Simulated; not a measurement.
# BeZn₃Te₄ (I-42m) at 2 levels of theory

One geometry, relaxed with PBE; plane waves with PAW potentials, scalar-relativistic. No spin polarisation. Gaps are the least over mesh and band path; pressure is positive in compression.

```cif
data_structure
_symmetry_space_group_name_H-M 'P 1'
_symmetry_Int_Tables_number 1
_cell_length_a 7.4005
_cell_length_b 7.4005
_cell_length_c 7.4005
_cell_angle_alpha 131.739
_cell_angle_beta 131.739
_cell_angle_gamma 70.641
_cell_volume 221.07
loop_
_atom_site_label
_atom_site_type_symbol
_atom_site_fract_x
_atom_site_fract_y
_atom_site_fract_z
_atom_site_occupancy
Be1 Be 0.00000 0.00000 0.00000 1
Zn1 Zn 0.25000 0.75000 0.50000 1
Zn2 Zn 0.75000 0.25000 0.50000 1
Zn3 Zn 0.50000 0.50000 0.00000 1
Te1 Te 0.64564 0.64564 0.52951 1
Te2 Te 0.11613 0.11613 0.47049 1
Te3 Te 0.88387 0.35436 0.00000 1
Te4 Te 0.35436 0.88387 0.00000 1
```

```json
{"level": "PBE", "cutoff (eV)": "420", "k mesh": "6×6×6", "gap (eV)": "1.61", "pressure (GPa)": "0.0"}
```

**Question.** What comes out on the same cell with r2SCAN?

**Answer.**
```
 level  cutoff (eV)  k mesh  gap (eV)  pressure (GPa)
r2SCAN          500   6×6×6      2.17            -1.2
```

Spin-orbit coupling matters for the bands of heavy elements and is left out.

The structure comes from a proposed guess; another structure or a mixture of phases may lie lower.

Wall-clock times with 8 atoms in the input, where recorded: PBE cell relaxation (2 runs), 38 to 89 s each; PBE single point, 3.5 min; r2SCAN single point, 4.8 min. They ran on one thread of Intel Xeon 6975P-C (Granite Rapids). The times give a sense of scale, and aren't a controlled comparison. The hosts were shared, so the times are rough. The program was a development build.
